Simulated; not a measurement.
# Gd2SeO2 (Ce2O2S type): a single-point run

The task is a single-point run on Gd2SeO2 (Ce2O2S type). The structure is shown as the input types it.

Method: DFT PBE, spin-orbit coupling, plane waves, PAW.

2 further runs of the same task are left out: 2 that didn't finish.

### Step 1. The structure to begin with

The structure is trigonal, space group P-3m1 (No. 164). Conventional cell: a = 2.733 Å, b = 2.733 Å, c = 4.837 Å, α = 90.00°, β = 90.00°, γ = 120.00°. Gd (site symmetry 3m) has 4 O at 1.62 to 1.63 Å and 3 Se at 2.11 Å as nearest neighbours. O (site symmetry 3m) has 4 Gd at 1.62 to 1.63 Å as nearest neighbours. Se (site symmetry -3m) has 6 Gd at 2.11 Å as nearest neighbours.

Coordinates:

```cif
data_structure
_symmetry_space_group_name_H-M 'P 1'
_symmetry_Int_Tables_number 1
_cell_length_a 2.7331
_cell_length_b 2.7331
_cell_length_c 4.8372
_cell_angle_alpha 90.000
_cell_angle_beta 90.000
_cell_angle_gamma 120.000
_cell_volume 31.29
loop_
_atom_site_label
_atom_site_type_symbol
_atom_site_fract_x
_atom_site_fract_y
_atom_site_fract_z
_atom_site_occupancy
Gd1 Gd 0.33333 0.66667 0.28995 1
Gd2 Gd 0.66667 0.33333 0.71005 1
O1 O 0.33333 0.66667 0.62540 1
O2 O 0.66667 0.33333 0.37460 1
Se1 Se 0.00000 0.00000 0.00000 1
```

### Step 2. The calculation

Contents of input.yaml:

```yaml
crystal:
  lattice:
    - [2.73314055, 0.0, 0.0]
    - [-1.36657027, 2.36696915, 0.0]
    - [0.0, 0.0, 4.83724789]
  atoms:
    - { symbol: Gd, position: [0.3333333333333, 0.6666666666667, 0.2899499212], spin: 7.0, spin_axis: [0.0, 0.0, 1.0] }
    - { symbol: Gd, position: [0.6666666666667, 0.3333333333333, 0.7100500788], spin: 7.0, spin_axis: [0.0, 0.0, 1.0] }
    - { symbol: O, position: [0.3333333333333, 0.6666666666667, 0.6254005942] }
    - { symbol: O, position: [0.6666666666667, 0.3333333333333, 0.3745994058] }
    - { symbol: Se, position: [0.0, 0.0, 0.0] }
basis:
  ecutwfc: 420
  ecutrho_ratio: 4
kpoints:
  mp_grid: { grid: [8, 8, 4] }
hamiltonian:
  xc: pbe
scf:
  occupations: { method: gaussian, width: 0.05 }
  max_iter: 75
output:
  forces: true
  stress: true
magnetization:
  noncollinear: true
  spin_orbit: true
```

Started as:

```console
$ dft run input.yaml --threads 4 --pin off --max-ram 8192MiB --backend cpu --events-out ev --progress --plain --runs-dir out
```

**Question.** How will this run end, and is anything wrong with its input?

This run ends as converged, with warnings (stress scf threshold loose). It gives a pressure of 866 GPa and a largest force of 23.3 eV/Å, which is large; a structure far from rest gives such values too, whatever the setting.

The structure was scaled down until the atoms press into each other. The shortest distance in the input is 1.62 Å, between atoms 1 (Gd) and 3 (O).

What to do: restore the intended size.

Time and hardware: of two timed runs behind this (inputs of 5 atoms), the shorter took 35 s of wall time and the longer 3.5 min, on 4 threads of Arm Neoverse V1. The hosts were shared, so the times are rough. The program was a development build.
